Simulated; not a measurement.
Relaxed free-standing sheet of TeMoS (a trial structure of the 1T type):

```
Mo S Te
1.0
     3.27762    0.00000    0.00000
    -1.63881    2.83850    0.00000
     0.00000    0.00000   32.00000
Mo S Te
1 1 1
Direct
  0.00000 0.00000 0.50568
  0.33333 0.66667 0.55192
  0.66667 0.33333 0.44241
```

Computed with DFT PBE+D3(BJ), scalar-relativistic, plane waves, PAW. Cutoff 420 eV; k points 12×12×1 on the computed 3-atom cell (Γ-centred); Gaussian smearing, width 0.02 eV; no spin polarisation. The sheet is isolated along c (Coulomb cut-off).

```yaml
Band_gap_on_the_sampled_k_points: 0.34 eV
Least_direct_gap: 0.47 eV
Ionisation_potential_from_the_Kohn-Sham_band_edge: 5.51 eV (top face), 4.16 eV (bottom face)
Electron_affinity_from_the_Kohn-Sham_band_edge: 5.17 eV (top face), 3.81 eV (bottom face)
Bader_charges_e: Mo1 0.96, S2 -0.66, Te3 -0.29
```

Spin-orbit coupling is left out, which matters for the bands of heavy elements. Gaps are read on the k points sampled, so a band crossing between them can be missed.

Timing: the PBE+D3(BJ) single point behind this (3 atoms in its input) took 16 s of wall time on 2 threads (processor not recorded). Launch command: `dft run input.yaml --threads 2 --pin off --max-ram 6144MiB --backend cpu --events-out ev --progress --plain --runs-dir out`. The program was a development build.
